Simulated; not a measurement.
An input:

```yaml
crystal:
  lattice:
    - [2.1928830239, 0.0, 0.0]
    - [0.0, 2.1928830239, 0.0]
    - [0.0, 0.0, 2.1928830239]
  atoms:
    - { symbol: Ni, position: [0.0, 0.0, 0.0], spin: 0.529 }
hamiltonian:
  xc: pbesol
  pseudopotentials:
    kind: paw
    paw:
      Ni: "pseudopotentials/Ni.paw"
basis:
  ecutwfc: 420
  fft_grid_basis: typed
kpoints:
  mp_grid: { grid: [15, 15, 15], shift: [0, 0, 0] }
magnetization:
  spin_polarized: true
scf:
  occupations: { method: fermi_dirac, width: 0.05 }
  lower_state_search: "off"
output:
  stress: true
```

and its output:

```
Warning: the record states the generating functional pbe (its physics header spells it `PBE`), which answers neither for hamiltonian.xc's functional nor for the pbesol family's — results may be inconsistent (PPs are generated against a specific XC)
Engine: dft, aarch64-unknown-linux-gnu
Pseudopotentials: kind: paw
Pseudopotential: Ni, paw, valence charge 18, recommended cutoff 420 eV (normal) 
Functional definition: PBEsol
  exchange = pbesol_x
  correlation = pbesol_c
Crystal: 1 atoms, lattice volume = 10.545 Å³
Basis set: ecut = 420 eV, 203 PW (Γ)
Bands: 14, of which v1, the nominal top of the filled ones, is band 9 counted from 1 (8 counted from 0)
Symmetry: 48 space group operations
Space group: Pm-3m (ITA 221), of the structure as read, at distance tolerance 2.2e-5 Å
Magnetic group: BNS 221.92 (UNI 1594), of the structure as read, at distance tolerance 2.2e-5 Å
k-points: 120 of 3375
Non-local potential: Ni, projectors of the file, l = 0: 3, l = 1: 2, l = 2: 3, l = 3: 1
PAW form: soft (Blöchl's): semilocal exchange-correlation on the pseudo side does not see the compensation charge
PAW frozen core: Ni, regenerated for the run's functional, and the local potential with it (the file was generated under x = pbe(κ = 0.804, μ = 0.2195149727645171), c = pbe(β = 0.06672455060314922))
PAW one-centre angular grid: Ni, 590 points (default); XC on 64 Gauss nodes
Initial density: superposition of atomic densities (chi_scale 0.1, normalization cell)
Starting moments: Σ|m| = 0.529 μB on 1 of 1 site
Initial wavefunctions: pseudopotential atomic-orbital guess
Functional: x = pbesol(κ = 0.804, μ = 0.12345679012345678), c = pbesol(β = 0.046)
iter 1 solved again at ethr=7.51e-4 eV; its pass at ethr=3.10e-3 eV (dr2=1.35e-1 eV) is discarded
SCF iter   1: F=—  HF=-5804.091271 eV  |F-HF|=—  |Δ(HF+E_count)|=         —  Δρ=2.90e-2 (↑2.33e-2 ↓2.90e-2)  dr2=1.34e-1  dr2_m=7.87e-3  M=0.409 μB ∫|m|=0.413 μB  β_m=0.30  ethr=7.51e-4  ⟨swp⟩=1.0  Hψ=22893  notcnv=0
SCF iter   2: F=—  HF=-5804.091054 eV  |F-HF|=—  |Δ(HF+E_count)|=   2.17e-4  Δρ=1.58e-2 (↑1.39e-2 ↓1.58e-2)  dr2=3.97e-2  dr2_m=4.82e-3  M=0.402 μB ∫|m|=0.410 μB  β_m=0.30  ethr=7.47e-4  ⟨swp⟩=2.0  Hψ=4479  notcnv=0
SCF iter   3: F=—  HF=-5804.092666 eV  |F-HF|=—  |Δ(HF+E_count)|=   1.61e-3  Δρ=8.58e-3 (↑7.31e-3 ↓8.58e-3)  dr2=1.04e-2  dr2_m=2.86e-3  M=0.398 μB ∫|m|=0.408 μB  β_m=0.30  ethr=2.21e-4  ⟨swp⟩=2.0  Hψ=4475  notcnv=0
SCF iter   4: F=—  HF=-5804.087724 eV  |F-HF|=—  |Δ(HF+E_count)|=   4.94e-3  Δρ=5.03e-3 (↑4.61e-3 ↓5.03e-3)  dr2=4.59e-4  dr2_m=1.57e-3  M=0.395 μB ∫|m|=0.408 μB  β_m=0.30  ethr=5.77e-5  ⟨swp⟩=2.2  Hψ=4772  notcnv=0
SCF iter   5: F=—  HF=-5804.090315 eV  |F-HF|=—  |Δ(HF+E_count)|=   2.59e-3  Δρ=3.72e-3 (↑3.72e-3 ↓3.30e-3)  dr2=1.68e-4  dr2_m=1.07e-3  M=0.390 μB ∫|m|=0.405 μB  β_m=0.30  ethr=2.55e-6  ⟨swp⟩=2.0  Hψ=6525  notcnv=0
SCF iter   6: F=—  HF=-5804.091274 eV  |F-HF|=—  |Δ(HF+E_count)|=   9.59e-4  Δρ=3.24e-3 (↑3.24e-3 ↓2.40e-3)  dr2=1.17e-4  dr2_m=7.36e-4  M=0.387 μB ∫|m|=0.403 μB  β_m=0.30  ethr=9.33e-7  ⟨swp⟩=2.0  Hψ=4662  notcnv=0
SCF iter   7: F=—  HF=-5804.091618 eV  |F-HF|=—  |Δ(HF+E_count)|=   3.44e-4  Δρ=2.31e-3 (↑2.28e-3 ↓2.31e-3)  dr2=1.63e-7  dr2_m=5.08e-4  M=0.384 μB ∫|m|=0.401 μB  β_m=0.30  ethr=6.49e-7  ⟨swp⟩=2.1  Hψ=4736  notcnv=0
Mixer restart at iter 7: flushing history
spin-set hold released at iteration 7 (site moments contracting): the magnetisation degrees of freedom join the quasi-Newton model from the next iteration; the mixer history was flushed
SCF iter   8: F=—  HF=-5804.091767 eV  |F-HF|=—  |Δ(HF+E_count)|=   1.50e-4  Δρ=1.92e-3 (↑1.92e-3 ↓1.91e-3)  dr2=1.10e-7  dr2_m=3.54e-4  M=0.381 μB ∫|m|=0.400 μB  β_m=0.50  ethr=5.56e-10  ⟨swp⟩=4.2  Hψ=11098  notcnv=0
SCF iter   9: F=—  HF=-5804.091988 eV  |F-HF|=—  |Δ(HF+E_count)|=   2.20e-4  Δρ=8.72e-4 (↑5.35e-4 ↓8.72e-4)  dr2=7.66e-6  dr2_m=4.73e-5  M=0.373 μB ∫|m|=0.393 μB  β_m=0.82  ethr=5.56e-10  ⟨swp⟩=5.0  Hψ=12529  notcnv=0
SCF iter  10: F=—  HF=-5804.092048 eV  |F-HF|=—  |Δ(HF+E_count)|=   6.00e-5  Δρ=1.12e-3 (↑1.12e-3 ↓8.66e-4)  dr2=2.22e-4  dr2_m=1.77e-6  M=0.370 μB ∫|m|=0.390 μB  β_m=0.57  ethr=6.14e-10  ⟨swp⟩=3.0  Hψ=7901  notcnv=0  recentre
SCF iter  11: F=—  HF=-5804.091998 eV  |F-HF|=—  |Δ(HF+E_count)|=   4.96e-5  Δρ=1.45e-4 (↑5.86e-5 ↓1.45e-4)  dr2=4.02e-7  dr2_m=9.91e-7  M=0.369 μB ∫|m|=0.389 μB  β_m=0.78  ethr=6.14e-10  ⟨swp⟩=3.0  Hψ=7882  notcnv=0
iter 12 did not close the SCF: its close was put off for a magnetic moment that had not settled (scf_convergence_deferred on its scf_iter line)
SCF iter  12: F=-5804.091999 eV  HF=-5804.091999 eV  |F-HF|=4.22e-8  |Δ(HF+E_count)|=   6.28e-7  Δρ=4.12e-5 (↑1.85e-5 ↓4.12e-5)  dr2=2.58e-8  dr2_m=8.50e-8  M=0.368 μB ∫|m|=0.388 μB  β_m=0.89  ethr=5.56e-10  ⟨swp⟩=2.8  Hψ=11570  notcnv=0
SCF iter  13: F=-5804.091999 eV  HF=-5804.091999 eV  |F-HF|=7.94e-10  |Δ(HF+E_count)|=   8.49e-8  Δρ=3.23e-6 (↑1.29e-6 ↓3.23e-6)  dr2=9.11e-10  dr2_m=1.77e-10  M=0.368 μB ∫|m|=0.388 μB  ethr=1.43e-10  ⟨swp⟩=2.4  Hψ=10987  notcnv=0
SCF 1 converged in 13 iterations: F = -5804.091999 eV  dr2 = 9.11e-10
SCF converged after 13 iterations
Magnetization: 0.3682 μB (9.1841 up, 8.8159 down)
Absolute magnetization: 0.3881 μB (∫|ρ↑−ρ↓|, with the PAW one-centre terms)
Spin contamination: 0.0011 ħ² per cell (⟨S²⟩ above its minimum at these occupations)
Per-site moments (μB) at R_I (Å): [(0.37485827349604733, 0.90456424735875)]
Free energy (F): -5804.091999 eV
Harris-Foulkes:  -5804.091999 eV  (|F-HF|=7.94e-10)
Internal energy: -5804.079031 eV  (E = F + TS)
E sigma→0 (E₀):  -5804.085515 eV
Entropy (-TS):   -0.012968 eV (-12.968 meV/atom)
Fermi energy:    18.725680 eV
--- Per-component energies (eV) ---
  E_band       = -274.527192
  E_kinetic    = 286.140719
  E_local      = -3496.160909  (includes V_loc(G=0)·N_el)
  E_nonlocal   = 639.362313
  E_hartree    = 1466.494692
  E_xc         = -85.046041
  E_vxc        = -110.094220  (∫ρ·V_xc dr)
  E_paw        = -1596.810603  (= ΣΔE_a)
  E_vpaw       = -526.767353  (= ΣTr[D̂ρ^β])
  E_aug_tail   = 0.000540  (compensation charges beyond the density's cutoff)
  E_ewald      = -3018.257032
  E_core_change = 0.197289  (= ΣΔE_core)
  E_smearing   = -0.012968  (= −TS)
  E_closure    = 0.000000  (closes the sum)
  Σ components = -5804.091999   (vs F -5804.091999, Δ=0.00e0)
--- Stress (GPa, compression-positive) ---
       28.991704      -0.000000       0.000000
       -0.000000      28.991704       0.000000
        0.000000       0.000000      28.991704
  P = ⅓ Tr σ = 28.9917 GPa (289.917 kbar)
```

The PBEsol equation of state behind this took 2.3 s (wall time) on 2 threads of Arm Neoverse V1. The host was shared, so the time is rough. The program was a development build.
